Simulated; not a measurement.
Input

```yaml
crystal:
  lattice:
    - [3.5005272341, 0.0, 0.0]
    - [-1.7502636171, 3.0315455114, 0.0]
    - [0.0, 0.0, 11.4327219467]
  atoms:
    - { symbol: Pb, position: [0.0, 0.0, 0.0] }
    - { symbol: Pb, position: [0.0, 0.0, 0.5] }
    - { symbol: Pb, position: [0.3333333333, 0.6666666667, 0.25] }
    - { symbol: Pb, position: [0.6666666667, 0.3333333333, 0.75] }
hamiltonian:
  xc: lda
  pseudopotentials:
    kind: paw
    paw:
      Pb: "pseudopotentials/Pb.paw"
basis:
  ecutwfc: 420
  fft_grid_basis: typed
kpoints:
  mp_grid: { grid: [10, 10, 3], shift: [0, 0, 0] }
magnetization:
  spin_polarized: false
scf:
  occupations: { method: fermi_dirac, width: 0.1 }
relax:
  max_steps: 60
  f_tol: 0.01
  cell: {}
```

Output

```
Warning: the record states the generating functional pbe (its physics header spells it `PBE`), which answers neither for hamiltonian.xc's functional nor for the lda family's — results may be inconsistent (PPs are generated against a specific XC)
Engine: dft, aarch64-unknown-linux-gnu
Pseudopotentials: kind: paw
Pseudopotential: Pb, paw, valence charge 14, recommended cutoff 420 eV (normal) 
Functional definition: SPW92
  exchange = slater_x
  correlation = pw_c
Crystal: 4 atoms, lattice volume = 121.324 Å³
Basis set: ecut = 420 eV, 2361 PW (Γ)
Bands: 34, of which v1, the nominal top of the filled ones, is band 28 counted from 1 (27 counted from 0)
Symmetry: 24 space group operations
Space group: P63/mmc (ITA 194), of the structure as read, at distance tolerance 5.0e-5 Å
k-points: 28 of 300
Non-local potential: Pb, projectors of the file, l = 0: 2, l = 1: 2, l = 2: 2, l = 3: 2
PAW form: soft (Blöchl's): semilocal exchange-correlation on the pseudo side does not see the compensation charge
PAW frozen core: Pb, regenerated for the run's functional, and the local potential with it (the file was generated under x = pbe(κ = 0.804, μ = 0.2195149727645171), c = pbe(β = 0.06672455060314922))
PAW one-centre angular grid: Pb, 590 points (default); XC on 64 Gauss nodes
Initial density: superposition of atomic densities (neutral atoms: chi_scale 0, normalization atom), corrected by the library's trained network
Initial wavefunctions: pseudopotential atomic-orbital guess
Functional: x = slater, c = lda
SCF iter   1: F=—  HF=-46409.384598 eV  |F-HF|=—  |Δ(HF+E_count)|=         —  Δρ=4.91e-3  dr2=1.76e-2  ethr=1.77e-3  ⟨swp⟩=8.3  Hψ=4802  notcnv=0
SCF iter   2: F=—  HF=-46409.381034 eV  |F-HF|=—  |Δ(HF+E_count)|=   3.56e-3  Δρ=2.42e-3  dr2=4.44e-3  ethr=3.14e-5  ⟨swp⟩=2.2  Hψ=1854  notcnv=0  defer=1
SCF iter   3: F=—  HF=-46409.379527 eV  |F-HF|=—  |Δ(HF+E_count)|=   1.51e-3  Δρ=2.40e-4  dr2=1.26e-4  ethr=7.93e-6  ⟨swp⟩=2.0  Hψ=1502  notcnv=0  defer=1
SCF iter   4: F=—  HF=-46409.379535 eV  |F-HF|=—  |Δ(HF+E_count)|=   7.90e-6  Δρ=6.55e-5  dr2=9.86e-6  ethr=2.25e-7  ⟨swp⟩=2.0  Hψ=1161  notcnv=0  defer=1
SCF iter   5: F=—  HF=-46409.379530 eV  |F-HF|=—  |Δ(HF+E_count)|=   5.63e-6  Δρ=1.36e-5  dr2=3.33e-7  ethr=1.76e-8  ⟨swp⟩=1.9  Hψ=1008  notcnv=0  defer=1
SCF iter   6: F=-46409.379530 eV  HF=-46409.379530 eV  |F-HF|=3.97e-9  |Δ(HF+E_count)|=   1.98e-8  Δρ=2.97e-6  dr2=1.31e-8  ethr=1.79e-10  ⟨swp⟩=4.9  Hψ=3498  notcnv=0
SCF 1 converged in 6 iterations: F = -46409.379530 eV  dr2 = 1.31e-8
relax step   1: F+E_penalty+E_count = -46409.37952977 eV  Δ(F+E_penalty+E_count) = +0.000e0 eV  max|allowed force component| = 6.361e-17 eV/Å  Δτ_max = 0.0000 Å  P = -2.166 GPa  Ω = 121.324 Å³  (6 SCF iters, dr2 threshold 1.00e-7 eV, accepted)
Crystal: 4 atoms, lattice volume = 114.458 Å³
...
iter 1 solved again at ethr=2.98e-8 eV; its pass at ethr=3.10e-3 eV (dr2=1.67e-5 eV) is discarded
SCF iter   1: F=—  HF=-46409.419434 eV  |F-HF|=—  |Δ(HF+E_count)|=         —  Δρ=6.49e-5  dr2=9.42e-7  ethr=2.98e-8  ⟨swp⟩=3.6  Hψ=7541  notcnv=0
SCF iter   2: F=—  HF=-46409.419433 eV  |F-HF|=—  |Δ(HF+E_count)|=   9.70e-7  Δρ=3.34e-5  dr2=2.27e-7  ethr=1.68e-9  ⟨swp⟩=2.6  Hψ=1701  notcnv=0
SCF iter   3: F=—  HF=-46409.419433 eV  |F-HF|=—  |Δ(HF+E_count)|=   3.21e-8  Δρ=4.20e-6  dr2=7.40e-9  ethr=4.06e-10  ⟨swp⟩=2.0  Hψ=1651  notcnv=0
SCF iter   4: F=—  HF=-46409.419433 eV  |F-HF|=—  |Δ(HF+E_count)|=   2.15e-9  Δρ=3.38e-7  dr2=1.78e-10  ethr=1.32e-11  ⟨swp⟩=2.0  Hψ=1190  notcnv=0
SCF iter   5: F=-46409.419433 eV  HF=-46409.419433 eV  |F-HF|=7.28e-12  |Δ(HF+E_count)|=  5.09e-11  Δρ=1.51e-7  dr2=1.81e-11  ethr=1.00e-12  ⟨swp⟩=5.0  Hψ=3496  notcnv=0
SCF 5 converged in 5 iterations: F = -46409.419433 eV  dr2 = 1.81e-11
relax step   5: F+E_penalty+E_count = -46409.41943342 eV  Δ(F+E_penalty+E_count) = +6.386e-4 eV  max|allowed force component| = 7.864e-17 eV/Å  Δτ_max = 0.0000 Å  P = -0.005 GPa  Ω = 115.795 Å³  stress off target by 2.01e-2 GPa  SCF on the basis re-selected at this cell (its energy is not comparable with the rows above)  (5 SCF iters)
basis re-selected at this cell: Δ(F+E_penalty+E_count) = +6.386e-4 eV, ΔP = -0.004 GPa vs the last step (what re-selecting the basis moved, of the pressure what is left beyond the Pulay correction that the steps carried, after the strain that the cell walked since its last selection, with what the two solves' SCF thresholds leave and, on support functions, any second-order correction that the steps lacked; it is no measure of the basis error at this ecutwfc). The dense FFT grid was sized anew with the basis: this SCF ran on 24×24×75 points, the steps before it on 24×24×80, so part of this shift can come from that change (see relax.cell in the input reference). This SCF's stress stands 2.01e-2 GPa from its target on what of the cell is left free (relax.cell.stress_tol is 5.00e-2 GPa) and its largest allowed force component is 7.86e-17 eV/Å (relax.f_tol is 1.00e-2 eV/Å): within both
SCF converged after 5 iterations
Free energy (F): -46409.419433 eV
Harris-Foulkes:  -46409.419433 eV  (|F-HF|=7.28e-12)
Internal energy: -46409.346478 eV  (E = F + TS)
E sigma→0 (E₀):  -46409.382956 eV
Entropy (-TS):   -0.072956 eV (-18.239 meV/atom)
Fermi energy:    11.279616 eV
--- Per-component energies (eV) ---
  E_band       = -127.276358
  E_kinetic    = 1161.350305
  E_local      = -3953.484002  (includes V_loc(G=0)·N_el)
  E_nonlocal   = 1414.636256
  E_hartree    = 1566.784350
  E_xc         = -878.606955
  E_vxc        = -536.744890  (∫ρ·V_xc dr)
  E_paw        = -40410.188515  (= ΣΔE_a)
  E_vpaw       = -1346.602731  (= ΣTr[D̂ρ^β])
  E_aug_tail   = 0.000173  (compensation charges beyond the density's cutoff)
  E_ewald      = -5309.527236
  E_core_change = -0.310854  (= ΣΔE_core)
  E_smearing   = -0.072956  (= −TS)
  E_closure    = 0.000000  (closes the sum)
  Σ components = -46409.419433   (vs F -46409.419433, Δ=0.00e0)
--- Forces (eV/Å), atoms counted from 1 ---
  atom   1  Pb     0.00000000    -0.00000000     0.00000000
  atom   2  Pb    -0.00000000     0.00000000     0.00000000
  atom   3  Pb     0.00000000     0.00000000     0.00000000
  atom   4  Pb    -0.00000000    -0.00000000     0.00000000
  max |Σ_I F_I| component: 1.85e-17 eV/Å
--- Stress (GPa, compression-positive) ---
        0.002691       0.000000       0.000000
       -0.000000       0.002691       0.000000
        0.000000       0.000000      -0.020110
  P = ⅓ Tr σ = -0.0049 GPa (-0.049 kbar)
--- Relaxed structure (4 steps of the walk, 4 accepted, 1 SCFs on fresh bases) ---
  F+E_penalty+E_count = -46409.41943342 eV   max|allowed force component| = 7.864e-17 eV/Å   (the final SCF, on the basis selected at the relaxed cell)
  cell:  # Å, volume = 115.7955 Å³
    - [3.4531235836305854, 2.8476566570211885e-11, 0.0]
    - [-1.726561791839954, 2.990492745817007, 0.0]
    - [0.0, 0.0, 11.213382664416132]
  atoms:
    - { symbol: Pb, position: [-4.718544717691887e-34, -2.6801566799088784e-34, 0.0] }
    - { symbol: Pb, position: [-5.127635433424128e-34, -2.6272153133873777e-34, 0.4999999999999999] }
    - { symbol: Pb, position: [0.33333333333333326, 0.6666666666666666, 0.24999999999999994] }
    - { symbol: Pb, position: [0.6666666666666667, 0.33333333333333326, 0.7499999999999999] }
```

Command:

```sh
dft run input.yaml --threads 2 --pin off --max-ram 5120MiB --backend cpu --events-out ev --progress --plain --runs-dir out
```

On 2 threads of Arm Neoverse N1 (shared host) this took about 21 s of wall time and 41 s of CPU time.
